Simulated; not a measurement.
Method: DFT PBE, scalar-relativistic, plane waves, PAW. All cells share a 420 eV cutoff and Γ-centred k meshes spaced at most about 0.3 Å⁻¹ (about 0.25 or finer for metals, 2π included). No spin polarisation.

Temperature and zero-point effects are left out.

Two forms of Ge2F3 were relaxed alike.

1.

```
Ge F
1.0
     2.69208   -4.10282    0.00000
     2.69208    4.10282    0.00000
     0.00000    0.00000    3.49431
Ge F
2 3
Direct
  0.00000 0.50000 0.00000
  0.50000 0.00000 0.00000
  0.65447 0.34553 0.50000
  0.34553 0.65447 0.50000
  0.00000 0.00000 0.50000
```

2.

```
Ge F
1.0
     3.54378    0.00000    0.00000
     0.00000    3.54378    0.00000
     0.00000    0.00000    7.65997
Ge F
2 3
Direct
  0.00000 0.00000 0.65716
  0.50000 0.50000 0.15158
  0.50000 0.00000 0.02111
  0.00000 0.50000 0.02111
  0.00000 0.00000 0.41903
```

Question: Which form is favoured at zero pressure, and by what margin per atom?

Answer: Cell 2 is lower, by 0.36 eV/atom. Cell 1 has space group Cmmm (No. 65), 15.4 Å³/atom and no gap on its mesh; cell 2 has space group P4mm (No. 99), 19.2 Å³/atom and no gap. Counting F atoms around Ge (those within 1.25 times the shortest such distance or 1.15 times the sum of covalent radii, 1.27 where that leaves under three; the shortest distance is added where it exceeds 1.18 times the sum of covalent radii; a slash parts the counts of unlike sites), cell 1 has Ge 4 from 2.3 Å and cell 2 has Ge 1/4. In cell 1, Ge has 4 F at 2.34 Å, 2 Ge at 2.69 Å and 4 F at 3.01 Å; F on a site of symmetry m2m is surrounded by 4 Ge at 2.34 Å, 1 F at 2.54 Å and 5 F at 2.84–3.12 Å; F on a site of symmetry mmm has 6 F at 2.84–2.98 Å, 8 Ge at 3.01 Å and 2 F at 3.49 Å (long against covalent radii, as for large ions). In cell 2, around Ge on its first site lies 1 F at 1.82 Å; Ge on its second site is surrounded by 4 F at 2.03 Å; around F on a site of symmetry 2mm lie 2 Ge at 2.03 Å and 4 F at 2.51 Å; 1 more site not described. Both come from invented guesses.

Weakly bound directions are ill-defined at this level, which has no dispersion term (P4mm), and this can change margins and order among such cells. In Cmmm, P4mm an odd number of electrons in the primitive cell allows no gap without spin; a larger cell or a magnetic state could open one. A magnetic state wasn't ruled out in cells without spin, among them Cmmm, P4mm. Cells relaxed within their symmetry can be saddle points.
